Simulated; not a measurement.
## Mg5CdTe6 and its competing phases

The calculation used an electronic-structure code, DFT PBE, scalar-relativistic, plane waves, PAW. All cells share a 420 eV cutoff and Γ-centred k meshes spaced at most about 0.3 Å⁻¹ (2π included). No spin polarisation.

The zero of energy is the elements' standard structures at the same level; no fitted shifts are applied.

These are static total energies at zero pressure. These runs have no spin–orbit coupling, which can matter for Te. The reference form of Te is held partly by dispersion forces, which this level lacks.

The competitors are the elements and 15 reference phases of this chemical system (from databases or known types, among them CdTe, CdTe2, Mg15Cd, Mg2Cd, Mg3Cd, Mg5Cd, Mg5Te, Mg7Cd), relaxed at the same level; other known phases may be missing.

The candidate was reached from: Mg and Cd ordered on zinc blende sites.

```cif
data_structure
_symmetry_space_group_name_H-M 'P-4m2'
_symmetry_Int_Tables_number 115
_cell_length_a 4.6198
_cell_length_b 4.6198
_cell_length_c 19.5475
_cell_angle_alpha 90.000
_cell_angle_beta 90.000
_cell_angle_gamma 90.000
_cell_volume 417.19
loop_
_atom_site_label
_atom_site_type_symbol
_atom_site_symmetry_multiplicity
_atom_site_Wyckoff_symbol
_atom_site_fract_x
_atom_site_fract_y
_atom_site_fract_z
_atom_site_occupancy
Mg1 Mg 2 e 0.00000 0.00000 0.83141 1
Mg2 Mg 2 f 0.50000 0.50000 0.66568 1
Mg3 Mg 1 d 0.00000 0.00000 0.50000 1
Cd1 Cd 1 b 0.50000 0.50000 0.00000 1
Te1 Te 2 g 0.50000 0.00000 0.58284 1
Te2 Te 2 g 0.50000 0.00000 0.25145 1
Te3 Te 2 g 0.00000 0.50000 0.08627 1
```

Problem. Where does it stand against these competitors?

Solution. Too close to call. Its formation energy is -0.811 eV/atom. The lowest competing mixture at this composition is this:

| phase | space group | source | share of atoms | ΔE_f (eV/atom) |
| --- | --- | --- | --- | --- |
| CdTe | F-43m (No. 216) | COD | 0.1667 | -0.464 |
| MgTe | P6_3mc (No. 186) | Materials Project | 0.8333 | -0.883 |

The mixture lies at -0.813 eV/atom, and the candidate lies level with it within the noise. The candidate matches no cell in the subsets of the Crystallography Open Database and the Materials Project at hand. Checks: no imaginary mode at Γ (other wave vectors untested).
